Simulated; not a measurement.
A free-standing honeycomb monolayer of GaSb, relaxed with r2SCAN, was run under altered settings. All numbers are computed, without spin polarisation but where a row says otherwise.

```yaml
crystal:
  lattice:
    - [4.32610, 0.00000, 0.00000]
    - [-2.16305, 3.74651, 0.00000]
    - [0.00000, 0.00000, 24.60000]
  atoms:
    - { symbol: Ga, position: [0.33333, 0.66667, 0.32022] }
    - { symbol: Sb, position: [0.66667, 0.33333, 0.34645] }
```
Periodic in the plane only; c spans the vacuum.

The base run's other keys:
```yaml
crystal:
  periodic: [true, true, false]
kpoints:
  mp_grid: { grid: [6, 6, 1] }
hamiltonian:
  xc: hse06
scf:
  occupations: { method: fixed }
  n_extra_bands: 4
```

It takes 18 iterations with 7781 plane waves at 420 eV and 7 k points, and leaves a mean stress of +0.11 N/m. The gap over this mesh is 1.599 eV. It ran on 4 threads of Arm Neoverse N1 (shared host).

Outcomes, with energy and stress as changes against the base:

| setting | outcome | ΔF (meV/atom) | Δ mean stress (N/m) | gap on the mesh (eV) | iterations | wall time |
| --- | --- | --- | --- | --- | --- | --- |
| PBE hybrid, exx coeff 0.1, omega 0.1 1/Å | converged | – | +0.4 | 1.266 | 15 | 2.2 min |
| PBE hybrid, exx coeff -0.2, unscreened | refused | – | – | – | – | 0.04 s |

A dash marks a value that wasn't obtained or can't be compared. Stress is positive in compression. The base took 2.4 min.

- PBE hybrid, exx coeff 0.1, omega 0.1 1/Å. That is 10 % exact exchange, screened with ω = 0.1 1/Å, against HSE06's 25 % screened at 0.208 1/Å. The mean stress moves by +0.4 N/m and the gap on the mesh by -0.333 eV (to 1.266). Totals of different functionals aren't comparable.
- PBE hybrid, exx coeff -0.2, unscreened. The input is refused before any iteration. Error: invalid value for `hamiltonian.xc.exx.coeff`: must be finite and in (0, 1]; got -0.2

No spin-orbit coupling is included; it can move band edges with weight on the heavy atoms by tenths of an eV.

The program warns that its thresholds are loose for a hybrid's stress.

The meshes of the hybrids are coarse, so their gaps aren't converged to the digits shown.
